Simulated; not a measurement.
In₃SbN₂, ordered on the zincblende lattice (Imm2) with 6 atoms a cell, relaxed with r2SCAN. Space group Imm2 (No. 44), orthorhombic; a = 3.734 Å, b = 11.725 Å, c = 5.596 Å in the conventional setting, 20.41 Å³ an atom. N is surrounded by 4 In at 2.19–2.22 Å; In is surrounded by 3 N at 2.19–2.22 Å and 1 Sb at 2.83 Å; Sb is surrounded by 4 In at 2.81–2.83 Å; In is surrounded by 2 N at 2.19 Å and 2 Sb at 2.81 Å.

```
N In Sb
1.0
    -1.86686    5.86268    2.79779
     1.86686   -5.86268    2.79779
     1.86686    5.86268   -2.79779
N In Sb
2 3 1
Direct
  0.31992 0.99599 0.32393
  0.67206 0.99599 0.67607
  0.50375 0.70394 0.79981
  0.90413 0.70394 0.20019
  0.36284 0.86284 0.50000
  0.98729 0.98729 0.00000
```

The questions ask for values computed with a plane-wave code on this geometry. Values at 0 K without nuclear motion; no magnetic order is allowed, and the phase may be a hypothetical one.

Given (8×8×8 mesh): PBE gives no gap: the lowest nominally empty band dips 0.87 eV below the top of the last filled one (its bottom at Σ₀–Γ (0.70 of the way from Σ₀), the top at Γ–Λ₀ (0.60 of the way from Γ)), so the cell is a metal or semimetal at this level.

Question: Estimate the gap with PBE+SOC on 8×8×8.

Answer: PBE+SOC gives no gap: the lowest nominally empty band dips 0.83 eV below the top of the last filled one (its bottom at Σ₀–Γ (0.70 of the way from Σ₀), the top at Γ–Λ₀ (0.60 of the way from Γ)), so the cell is a metal or semimetal at this level.

Question: How does the gap change from PBE to r2SCAN (8×8×8)?

Answer: r2SCAN gives no gap: the lowest nominally empty band dips 0.90 eV below the top of the last filled one (its bottom at Σ₀–Γ (0.70 of the way from Σ₀), the top at k = (1/8, 1/4, -1/4)), so the cell is a metal or semimetal at this level.

Question: What do these levels agree on?

Answer: No level opens a gap, but no hybrid is among them, and semilocal functionals can close a real gap.

Only the levels marked +SOC include spin-orbit coupling.

Where an edge lies off the special points, it is a point of the mesh or the k point where a search put PBE's edge or least direct gap, reused for the other functionals, whose own edges may lie a little apart.

Coordinates of k points refer to the reciprocal vectors of the primitive cell of the runs.

Timing: 5 timed runs behind this (inputs of 6 atoms) took 18 s to 2.4 min of wall time each (median 90 s), on 4 threads of Arm Neoverse V1. Among them: PBE band structure, 18 s; r2SCAN single point, 34 s; PBE relaxation, 1.9 min; r2SCAN relaxation, 2.4 min. Launch command: `dft run input.yaml --threads 4 --pin off --max-ram 6451MiB --backend cpu --events-out ev --progress --plain --runs-dir out`. This isn't a like-for-like benchmark. The hosts were shared, and the program was a development build.
